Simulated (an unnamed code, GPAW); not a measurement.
**Ballistic transport through 1,4-diethynylbenzene between two Pt chains, from relaxation to T(E)**

Wanted: T(E) of 1,4-diethynylbenzene between two Pt chains at a relaxed geometry in two programs, beside the unrelaxed structure.

Program: GPAW 26.7.0 and the unnamed code. Level of theory: unnamed-code plane waves; relaxation of the junction with the lead ends held, in the first sound run; inputs show where later runs differ. Results are calculated unless marked as measured.

## 1. The structure

The cell holds 30 atoms: 16 Pt, 10 C and 4 H. Its edges and angles: a = 10.810 Å, b = 9.000 Å, c = 48.181 Å, α = 90.0°, β = 90.0°, γ = 90.0°. Regions: left lead, 8 atoms (8 Pt); channel, 14 atoms (10 C and 4 H); right lead, 8 atoms (8 Pt). Vacuum lies along a and b. The structure is stacked along c, and the current runs across the ab planes.

## 2. Relaxing the atoms

Transmission follows bond lengths closely, so the atoms between the held lead ends are relaxed first, from a slightly shaken start that lets symmetry break.

Input file input.yaml:

```yaml
crystal:
  lattice:
    - [10.8102067226, 0.0, 0.0]
    - [0.0, 9.0, 0.0]
    - [0.0, 0.0, 48.1806335336]
  atoms:
    - { symbol: Pt, position: [0.5, 0.5, 0.0249062727] }
    - { symbol: Pt, position: [0.5, 0.5, 0.0747188182] }
    - { symbol: Pt, position: [0.5, 0.5, 0.1245313637] }
    - { symbol: Pt, position: [0.5, 0.5, 0.1743439092] }
    - { symbol: Pt, position: [0.5, 0.5, 0.2241564547] }
    - { symbol: Pt, position: [0.5, 0.5, 0.2739690002] }
    - { symbol: Pt, position: [0.5043698734, 0.5024776113, 0.3231776378] }
    - { symbol: Pt, position: [0.4994116548, 0.4990442336, 0.3750650675] }
    - { symbol: C, position: [0.497381561, 0.5045920209, 0.4164265583] }
    - { symbol: C, position: [0.5028347398, 0.5000006206, 0.4415180214] }
    - { symbol: C, position: [0.5013620102, 0.500377222, 0.4713721372] }
    - { symbol: H, position: [0.7003263885, 0.5041215128, 0.4754942808] }
    - { symbol: H, position: [0.30039667, 0.4993885361, 0.4746246163] }
    - { symbol: C, position: [0.6072359045, 0.5010399222, 0.4851650564] }
    - { symbol: C, position: [0.3858784747, 0.4947497655, 0.4853516327] }
    - { symbol: C, position: [0.6132507403, 0.4982512209, 0.5139420233] }
    - { symbol: C, position: [0.386601196, 0.4995073921, 0.5137869742] }
    - { symbol: H, position: [0.6978737215, 0.4964270295, 0.5255526547] }
    - { symbol: H, position: [0.3054836786, 0.5005629978, 0.5268714194] }
    - { symbol: C, position: [0.4980755003, 0.4962245201, 0.5288565771] }
    - { symbol: C, position: [0.5002355104, 0.5012557397, 0.5589672367] }
    - { symbol: C, position: [0.4991225758, 0.5029583838, 0.5835945611] }
    - { symbol: Pt, position: [0.5019428651, 0.5014954649, 0.6265626401] }
    - { symbol: Pt, position: [0.5006135923, 0.4975907904, 0.6765553286] }
    - { symbol: Pt, position: [0.5, 0.5, 0.7260309998] }
    - { symbol: Pt, position: [0.5, 0.5, 0.7758435453] }
    - { symbol: Pt, position: [0.5, 0.5, 0.8256560908] }
    - { symbol: Pt, position: [0.5, 0.5, 0.8754686363] }
    - { symbol: Pt, position: [0.5, 0.5, 0.9252811818] }
    - { symbol: Pt, position: [0.5, 0.5, 0.9750937273] }
kpoints:
  mp_grid: { grid: [1, 1, 2] }
hamiltonian:
  xc: pbe
scf:
  occupations: { method: fermi_dirac, width: 0.1 }
relax:
  f_tol: 0.03
  max_steps: 80
  constraints: [{ sites: [0, 1, 2, 3, 4, 5, 24, 25, 26, 27, 28, 29] }]
```

Started as:

```console
> dft run input.yaml --threads 4 --pin off --max-ram 8192MiB --backend cpu --events-out ev --progress --plain --runs-dir out
```

Numbers of over 12 decimals in the logs are rounded to 6 here.

Log:

```text
Engine: dft, aarch64-unknown-linux-gnu
Pseudopotentials: kind: paw
Pseudopotential: Pt, paw, valence charge 18, recommended cutoff 420 eV (normal), Pt.paw
Pseudopotential: C, paw, valence charge 4, recommended cutoff 420 eV (normal), C.paw
Pseudopotential: H, paw, valence charge 1, recommended cutoff 420 eV (normal), H.paw
Functional definition: PBE
  parameter kappa = 0.804
  parameter beta = 0.066725
  exchange = pbe_x(kappa = kappa, mu = beta*pi^2/3)
  correlation = pbe_c(beta = beta)
Crystal: 30 atoms, lattice volume = 4687.583 Å³
Basis set: ecut = 420 eV, 91487 PW (Γ), exchange–correlation on 150×128×648 points (8 copies of the dense FFT grid, shifted against one another)
Bands: 200, of which v1, the nominal top of the filled ones, is band 166 counted from 1 (165 counted from 0)
Symmetry: 1 space group operations
Space group: P1 (ITA 1), of the structure as read, at distance tolerance 1.7e-4 Å
k-points: 2
Non-local potential: Pt, projectors of the file, l = 0: 3, l = 1: 2, l = 2: 2, l = 3: 1
Non-local potential: C, projectors of the file, l = 0: 2, l = 1: 2, l = 2: 1
Non-local potential: H, projectors of the file, l = 0: 2, l = 1: 1
PAW form: soft (Blöchl's): semilocal exchange-correlation on the pseudo side does not see the compensation charge
PAW one-centre angular grid: Pt, 590 points (default); XC on 64 Gauss nodes
PAW one-centre angular grid: C, 110 points (default); XC on 64 Gauss nodes
PAW one-centre angular grid: H, 110 points (default); XC on 64 Gauss nodes
Initial density: superposition of atomic densities (neutral atoms: chi_scale 0, normalization atom), corrected by the library's trained network
Initial wavefunctions: pseudopotential atomic-orbital guess
Functional: x = pbe(κ = 0.804, μ = 0.219515), c = pbe(β = 0.066725)
SCF iter   1: F=—  HF=-202892.885328 eV  |F-HF|=—  |Δ(HF+E_count)|=         —  Δρ=4.75e-3  dr2=3.72e0  ethr=1.77e-3  ⟨swp⟩=7.0  Hψ=1551  notcnv=0  defer=20
preconditioner: auto → LDOS  [metal: Δε(μ)=0.111 eV  Ē_g=5.852 eV  σ=0.100 eV  W_gap=0.26  n_scr=420 (ndim 8)  ℏωp=7.7 eV  f_vac=0.798  D(μ)=30.93/eV (n_scr^D=108)  β→1.0]
SCF iter   2: F=—  HF=-202892.737226 eV  |F-HF|=—  |Δ(HF+E_count)|=   1.48e-1  Δρ=2.12e-3  dr2=2.43e-1  ethr=1.12e-3  ⟨swp⟩=3.0  Hψ=479  notcnv=0  defer=29
SCF iter   3: F=—  HF=-202892.749587 eV  |F-HF|=—  |Δ(HF+E_count)|=   1.24e-2  Δρ=9.91e-4  dr2=8.88e-2  ethr=7.31e-5  ⟨swp⟩=2.0  Hψ=684  notcnv=0  defer=29
SCF iter   4: F=—  HF=-202892.741549 eV  |F-HF|=—  |Δ(HF+E_count)|=   8.04e-3  Δρ=3.17e-4  dr2=1.22e-2  ethr=2.68e-5  ⟨swp⟩=2.0  Hψ=556  notcnv=0  defer=29
SCF iter   5: F=—  HF=-202892.741497 eV  |F-HF|=—  |Δ(HF+E_count)|=   5.19e-5  Δρ=1.04e-4  dr2=1.07e-3  ethr=3.67e-6  ⟨swp⟩=2.0  Hψ=508  notcnv=0  defer=29
SCF iter   6: F=—  HF=-202892.741533 eV  |F-HF|=—  |Δ(HF+E_count)|=   3.58e-5  Δρ=4.13e-5  dr2=1.75e-4  ethr=3.22e-7  ⟨swp⟩=2.0  Hψ=558  notcnv=0  defer=29
SCF iter   7: F=—  HF=-202892.741581 eV  |F-HF|=—  |Δ(HF+E_count)|=   4.82e-5  Δρ=2.00e-5  dr2=4.11e-5  ethr=5.26e-8  ⟨swp⟩=2.0  Hψ=506  notcnv=0  defer=29
SCF iter   8: F=-202892.741604 eV  HF=-202892.741604 eV  |F-HF|=1.50e-7  |Δ(HF+E_count)|=   2.31e-5  Δρ=8.75e-6  dr2=6.83e-6  ethr=6.78e-9  ⟨swp⟩=4.0  Hψ=1247  notcnv=0
SCF 1 converged in 8 iterations: F = -202892.741604 eV  dr2 = 6.83e-6
  greatest PAW one-centre occupation: 1.000 electrons in one spin orbital (limit 2), on the Pt atom at site 23 (counted from 0), in its partial waves of l = 0
relax step   1: F+E_penalty+E_count = -202892.74160409 eV  Δ(F+E_penalty+E_count) = +0.000e0 eV  max|allowed force component| = 7.459e0 eV/Å  Δτ_max = 0.0000 Å  (8 SCF iters, dr2 threshold 2.25e-5 eV, accepted)
Initial density: handed on by an earlier stage of this run
Initial wavefunctions: those handed on with the density
iter 1 solved again at ethr=1.46e-3 eV; its pass at ethr=3.10e-3 eV (dr2=4.86e0 eV) is discarded
SCF iter   1: F=—  HF=-202893.814963 eV  |F-HF|=—  |Δ(HF+E_count)|=         —  Δρ=5.36e-3  dr2=4.45e0  ethr=1.46e-3  ⟨swp⟩=1.0  Hψ=1285  notcnv=0  defer=29
preconditioner: auto → LDOS  [metal: Δε(μ)=0.008 eV  Ē_g=5.797 eV  σ=0.100 eV  W_gap=0.02  n_scr=420 (ndim 8)  ℏωp=7.7 eV  f_vac=0.802  D(μ)=32.00/eV (n_scr^D=108)  β→1.0]
SCF iter   2: F=—  HF=-202893.568599 eV  |F-HF|=—  |Δ(HF+E_count)|=   2.46e-1  Δρ=2.42e-3  dr2=3.67e-1  ethr=1.34e-3  ⟨swp⟩=2.0  Hψ=608  notcnv=0  defer=29
SCF iter   3: F=—  HF=-202893.533794 eV  |F-HF|=—  |Δ(HF+E_count)|=   3.48e-2  Δρ=1.07e-3  dr2=1.01e-1  ethr=1.11e-4  ⟨swp⟩=2.0  Hψ=779  notcnv=0  defer=25
SCF iter   4: F=—  HF=-202893.519781 eV  |F-HF|=—  |Δ(HF+E_count)|=   1.40e-2  Δρ=3.92e-4  dr2=1.84e-2  ethr=3.04e-5  ⟨swp⟩=2.5  Hψ=569  notcnv=0  defer=25
SCF iter   5: F=—  HF=-202893.518781 eV  |F-HF|=—  |Δ(HF+E_count)|=   1.00e-3  Δρ=1.84e-4  dr2=4.16e-3  ethr=5.55e-6  ⟨swp⟩=2.0  Hψ=564  notcnv=0  defer=25
SCF iter   6: F=—  HF=-202893.518723 eV  |F-HF|=—  |Δ(HF+E_count)|=   5.83e-5  Δρ=6.86e-5  dr2=5.37e-4  ethr=1.25e-6  ⟨swp⟩=2.0  Hψ=562  notcnv=0  defer=25
SCF iter   7: F=-202893.518841 eV  HF=-202893.518820 eV  |F-HF|=2.13e-5  |Δ(HF+E_count)|=   9.70e-5  Δρ=3.00e-5  dr2=8.48e-5  ethr=3.01e-8  ⟨swp⟩=3.0  Hψ=1528  notcnv=0
SCF 2 converged in 7 iterations: F = -202893.518841 eV  dr2 = 8.48e-5
relax step   2: F+E_penalty+E_count = -202893.51884127 eV  Δ(F+E_penalty+E_count) = -7.772e-1 eV  max|allowed force component| = 1.968e0 eV/Å  Δτ_max = 0.1019 Å  (7 SCF iters, dr2 threshold 1.00e-4 eV, accepted)
iter 1 solved again at ethr=1.96e-4 eV; its pass at ethr=3.10e-3 eV (dr2=6.50e-1 eV) is discarded
SCF iter   1: F=—  HF=-202893.871857 eV  |F-HF|=—  |Δ(HF+E_count)|=         —  Δρ=3.67e-3  dr2=6.21e-1  ethr=1.96e-4  ⟨swp⟩=1.0  Hψ=1281  notcnv=0  defer=27
preconditioner: auto → LDOS  [metal: Δε(μ)=0.041 eV  Ē_g=5.805 eV  σ=0.100 eV  W_gap=0.10  n_scr=420 (ndim 8)  ℏωp=7.7 eV  f_vac=0.801  D(μ)=31.99/eV (n_scr^D=108)  β→1.0]
SCF iter   2: F=—  HF=-202893.801879 eV  |F-HF|=—  |Δ(HF+E_count)|=   7.00e-2  Δρ=1.84e-3  dr2=2.12e-1  ethr=1.87e-4  ⟨swp⟩=2.0  Hψ=718  notcnv=0  defer=27
SCF iter   3: F=—  HF=-202893.746865 eV  |F-HF|=—  |Δ(HF+E_count)|=   5.50e-2  Δρ=4.87e-4  dr2=2.23e-2  ethr=6.40e-5  ⟨swp⟩=2.0  Hψ=696  notcnv=0  defer=27
SCF iter   4: F=—  HF=-202893.745239 eV  |F-HF|=—  |Δ(HF+E_count)|=   1.63e-3  Δρ=1.79e-4  dr2=4.18e-3  ethr=6.70e-6  ⟨swp⟩=2.0  Hψ=615  notcnv=0  defer=27
SCF iter   5: F=—  HF=-202893.745093 eV  |F-HF|=—  |Δ(HF+E_count)|=   1.46e-4  Δρ=8.60e-5  dr2=1.00e-3  ethr=1.26e-6  ⟨swp⟩=2.0  Hψ=559  notcnv=0  defer=27
[...]
relax step   4: F+E_penalty+E_count = -202893.94871603 eV  Δ(F+E_penalty+E_count) = -2.034e-1 eV  max|allowed force component| = 4.728e-1 eV/Å  Δτ_max = 0.2000 Å  (8 SCF iters, dr2 threshold 5.67e-5 eV, accepted)
[...]
relax step   5: F+E_penalty+E_count = -202894.06659376 eV  Δ(F+E_penalty+E_count) = -1.179e-1 eV  max|allowed force component| = 4.185e-1 eV/Å  Δτ_max = 0.1951 Å  (7 SCF iters, dr2 threshold 4.70e-5 eV, accepted)
[...]
relax step   6: F+E_penalty+E_count = -202894.11537221 eV  Δ(F+E_penalty+E_count) = -4.878e-2 eV  max|allowed force component| = 1.477e-1 eV/Å  Δτ_max = 0.2000 Å  (7 SCF iters, dr2 threshold 4.81e-5 eV, accepted)
[...]
relax step   7: F+E_penalty+E_count = -202894.12379797 eV  Δ(F+E_penalty+E_count) = -8.426e-3 eV  max|allowed force component| = 1.519e-1 eV/Å  Δτ_max = 0.0707 Å  (7 SCF iters, dr2 threshold 2.72e-6 eV, accepted)
[...]
relax step   8: F+E_penalty+E_count = -202894.10869144 eV  Δ(F+E_penalty+E_count) = +1.511e-2 eV  max|allowed force component| = 3.422e-1 eV/Å  Δτ_max = 0.1966 Å  (9 SCF iters, dr2 threshold 2.87e-6 eV, rejected (line search))
[...]
relax step   9: F+E_penalty+E_count = -202894.13096451 eV  Δ(F+E_penalty+E_count) = -7.167e-3 eV  max|allowed force component| = 5.800e-2 eV/Å  Δτ_max = 0.0983 Å  (10 SCF iters, accepted)
SCF iter   1: F=—  HF=-202894.145795 eV  |F-HF|=—  |Δ(HF+E_count)|=         —  Δρ=1.17e-3  dr2=5.34e-2  ethr=7.23e-4  ⟨swp⟩=3.0  Hψ=726  notcnv=0  defer=23
preconditioner: auto → LDOS  [metal: Δε(μ)=0.049 eV  Ē_g=5.737 eV  σ=0.100 eV  W_gap=0.12  n_scr=420 (ndim 8)  ℏωp=7.7 eV  f_vac=0.800  D(μ)=33.48/eV (n_scr^D=116)  β→1.0]
SCF iter   2: F=—  HF=-202894.139139 eV  |F-HF|=—  |Δ(HF+E_count)|=   6.66e-3  Δρ=6.50e-4  dr2=2.73e-2  ethr=1.61e-5  ⟨swp⟩=2.0  Hψ=778  notcnv=0  defer=23
SCF iter   3: F=—  HF=-202894.131799 eV  |F-HF|=—  |Δ(HF+E_count)|=   7.34e-3  Δρ=1.11e-4  dr2=6.90e-4  ethr=8.23e-6  ⟨swp⟩=2.0  Hψ=669  notcnv=0  defer=23
SCF iter   4: F=—  HF=-202894.131822 eV  |F-HF|=—  |Δ(HF+E_count)|=   2.28e-5  Δρ=3.97e-5  dr2=1.16e-4  ethr=2.08e-7  ⟨swp⟩=2.5  Hψ=693  notcnv=0  defer=23
SCF iter   5: F=—  HF=-202894.131848 eV  |F-HF|=—  |Δ(HF+E_count)|=   2.55e-5  Δρ=1.58e-5  dr2=1.82e-5  ethr=3.48e-8  ⟨swp⟩=2.0  Hψ=615  notcnv=0  defer=23
SCF iter   6: F=—  HF=-202894.132362 eV  |F-HF|=—  |Δ(HF+E_count)|=   5.15e-4  Δρ=7.23e-6  dr2=5.39e-6  ethr=5.47e-9  ⟨swp⟩=2.0  Hψ=614  notcnv=0  defer=23
SCF iter   7: F=—  HF=-202894.132364 eV  |F-HF|=—  |Δ(HF+E_count)|=   2.23e-6  Δρ=3.45e-6  dr2=1.28e-6  ethr=1.62e-9  ⟨swp⟩=2.0  Hψ=480  notcnv=0  defer=23
SCF iter   8: F=—  HF=-202894.132365 eV  |F-HF|=—  |Δ(HF+E_count)|=   4.61e-7  Δρ=1.21e-6  dr2=1.27e-7  ethr=3.86e-10  ⟨swp⟩=1.5  Hψ=377  notcnv=0  defer=23
SCF iter   9: F=-202894.132365 eV  HF=-202894.132365 eV  |F-HF|=2.87e-8  |Δ(HF+E_count)|=   1.26e-7  Δρ=5.21e-7  dr2=2.14e-8  ethr=3.01e-11  ⟨swp⟩=4.0  Hψ=1246  notcnv=0
SCF 10 converged in 9 iterations: F = -202894.132365 eV  dr2 = 2.14e-8
relax step  10: F+E_penalty+E_count = -202894.13236510 eV  Δ(F+E_penalty+E_count) = -1.401e-3 eV  max|allowed force component| = 4.943e-3 eV/Å  Δτ_max = 0.0693 Å  (9 SCF iters, accepted)
SCF converged after 9 iterations
Free energy (F): -202894.132365 eV
Harris-Foulkes:  -202894.132365 eV  (|F-HF|=2.87e-8)
Internal energy: -202892.993449 eV  (E = F + TS)
E sigma→0 (E₀):  -202893.562907 eV
Entropy (-TS):   -1.138916 eV (-37.964 meV/atom)
Fermi energy:    -4.299336 eV
--- Per-component energies (eV) ---
  E_band       = -10079.352558
  E_kinetic    = 11101.183104
  E_local      = -111824.754177  (includes V_loc(G=0)·N_el)
  E_nonlocal   = 3509.727321
  E_hartree    = 48627.349338
  E_xc         = -4641.866545
  E_vxc        = -5395.892060  (∫ρ·V_xc dr)
  E_paw        = -152276.152666  (= ΣΔE_a)
  E_vpaw       = -4724.317722  (= ΣTr[D̂ρ^β])
  E_aug_tail   = -0.002287  (compensation charges beyond the density's cutoff)
  E_ewald      = 2611.522463
  E_smearing   = -1.138916  (= −TS)
  E_closure    = 0.000000  (closes the sum)
  Σ components = -202894.132365   (vs F -202894.132365, Δ=0.00e0)
--- Forces (eV/Å), atoms counted from 1 ---
  atom   1  Pt    -0.01032077     0.00042006    -0.00430422
  atom   2  Pt    -0.01689926     0.00044441    -0.04469118
  atom   3  Pt     0.00954091    -0.00048005     0.04329374
  atom   4  Pt     0.03338116    -0.00101812     0.11603982
  atom   5  Pt     0.04143381    -0.00065634     0.04030199
  atom   6  Pt    -0.08672887    -0.00069059     0.76381338
  atom   7  Pt     0.00159062     0.00297543    -0.00061271
  atom   8  Pt     0.00385538    -0.00158190     0.00129249
  atom   9  C     -0.00244484     0.00182023     0.00186995
  atom  10  C      0.00166179    -0.00120079    -0.00322056
  atom  11  C     -0.00313473    -0.00179940     0.00222673
  atom  12  H      0.00127317     0.00101880    -0.00015400
  atom  13  H      0.00076159    -0.00003169    -0.00110840
  atom  14  C      0.00200035    -0.00291982     0.00069815
  atom  15  C     -0.00010375     0.00494286    -0.00081273
  atom  16  C      0.00026223     0.00139467    -0.00062929
  atom  17  C      0.00031169     0.00000660    -0.00003099
  atom  18  H     -0.00047898     0.00022401     0.00021737
  atom  19  H     -0.00057396    -0.00200540     0.00038397
  atom  20  C     -0.00177390    -0.00032022    -0.00196690
  atom  21  C     -0.00120016     0.00001240     0.00181625
  atom  22  C      0.00186896     0.00023315    -0.00128913
  atom  23  Pt    -0.00221675     0.00004256    -0.00362065
  atom  24  Pt    -0.00195828    -0.00088938     0.00181742
  atom  25  Pt     0.08770920     0.00141235    -0.76100866
  atom  26  Pt    -0.04173431    -0.00074752    -0.04048175
  atom  27  Pt    -0.03378240    -0.00033091    -0.11574798
  atom  28  Pt    -0.00982797    -0.00037876    -0.04296694
  atom  29  Pt     0.01704493     0.00012978     0.04480003
  atom  30  Pt     0.01048043    -0.00003017     0.00408771
  max |Σ_I F_I| component: 1.29e-5 eV/Å
--- Relaxed structure (10 steps of the walk, 9 accepted, 0 SCFs on fresh bases) ---
  F+E_penalty+E_count = -202894.13236510 eV   max|allowed force component| = 4.943e-3 eV/Å
  atoms:
    - { symbol: Pt, position: [0.5, 0.5, 0.0249062727] }
    - { symbol: Pt, position: [0.5, 0.5, 0.0747188182] }
    - { symbol: Pt, position: [0.5, 0.5, 0.1245313637] }
    - { symbol: Pt, position: [0.5, 0.5, 0.174344] }
    - { symbol: Pt, position: [0.5, 0.5, 0.2241564547] }
    - { symbol: Pt, position: [0.5, 0.5, 0.2739690002] }
    - { symbol: Pt, position: [0.547265, 0.499315, 0.324815] }
    - { symbol: Pt, position: [0.469499, 0.499391, 0.374045] }
    - { symbol: C, position: [0.497433, 0.499443, 0.413429] }
    - { symbol: C, position: [0.500934, 0.499453, 0.439778] }
    - { symbol: C, position: [0.500668, 0.499470, 0.469365] }
    - { symbol: H, position: [0.700553, 0.504414, 0.474923] }
    - { symbol: H, position: [0.300606, 0.494449, 0.474586] }
    - { symbol: C, position: [0.611928, 0.502266, 0.485699] }
    - { symbol: C, position: [0.388849, 0.496677, 0.485519] }
    - { symbol: C, position: [0.611409, 0.502277, 0.514530] }
    - { symbol: C, position: [0.388323, 0.496797, 0.514349] }
    - { symbol: H, position: [0.699648, 0.504460, 0.525466] }
    - { symbol: H, position: [0.299694, 0.494714, 0.525124] }
    - { symbol: C, position: [0.499593, 0.499583, 0.530682] }
    - { symbol: C, position: [0.499291, 0.499658, 0.560269] }
    - { symbol: C, position: [0.502726, 0.499787, 0.586618] }
    - { symbol: Pt, position: [0.530530, 0.500467, 0.626004] }
    - { symbol: Pt, position: [0.452591, 0.499011, 0.675203] }
    - { symbol: Pt, position: [0.5, 0.5, 0.726031] }
    - { symbol: Pt, position: [0.5, 0.5, 0.7758435453] }
    - { symbol: Pt, position: [0.5, 0.5, 0.8256560908] }
    - { symbol: Pt, position: [0.5, 0.5, 0.8754686363] }
    - { symbol: Pt, position: [0.5, 0.5, 0.9252811818] }
    - { symbol: Pt, position: [0.5, 0.5, 0.975094] }
```

The job ended after 11 min (4 threads of Arm Neoverse N1, shared host; peak memory 5.1 GiB).

The steps of the relaxation:

```csv
step,energy less that of the first step (eV),largest force component (eV/Å)
1,0.0000,7.4587
2,-0.7772,1.9684
3,-1.0037,0.9024
4,-1.2071,0.4728
5,-1.3250,0.4185
6,-1.3738,0.1477
7,-1.3822,0.1519
8,-1.3671,0.3422
9,-1.3894,0.0580
10,-1.3908,0.0049
```

Relaxation step 8 was tried and not accepted.

The atoms that moved most (Å):

```csv
atom,dx,dy,dz,length
Pt24,-0.519,0.013,-0.065,0.523
Pt7,0.464,-0.028,0.079,0.471
Pt8,-0.323,0.003,-0.049,0.327
Pt23,0.309,-0.009,-0.027,0.310
C22,0.039,-0.029,0.146,0.153
C9,0.001,-0.046,-0.144,0.152
H19,-0.063,-0.053,-0.084,0.117
C11,-0.008,-0.008,-0.097,0.097
```

Numbers from this step:

```
free energy         : -202894.1324 eV
smearing term TS    : 1.139 eV
symmetry operations : 1
```

The relaxation lowered the energy of the cell by 1.39 eV.

[end of part 1 of 4]

[Logs are printed without paths, hosts, clocks, repeated set-up lines and the standing remarks that a program may print on its own settings, such as how far it seeks lower states.]

[Hosts, paths, dates, database ids (printed as entryN), source tags and the programs' standing remarks are cut or masked in the printed files.]
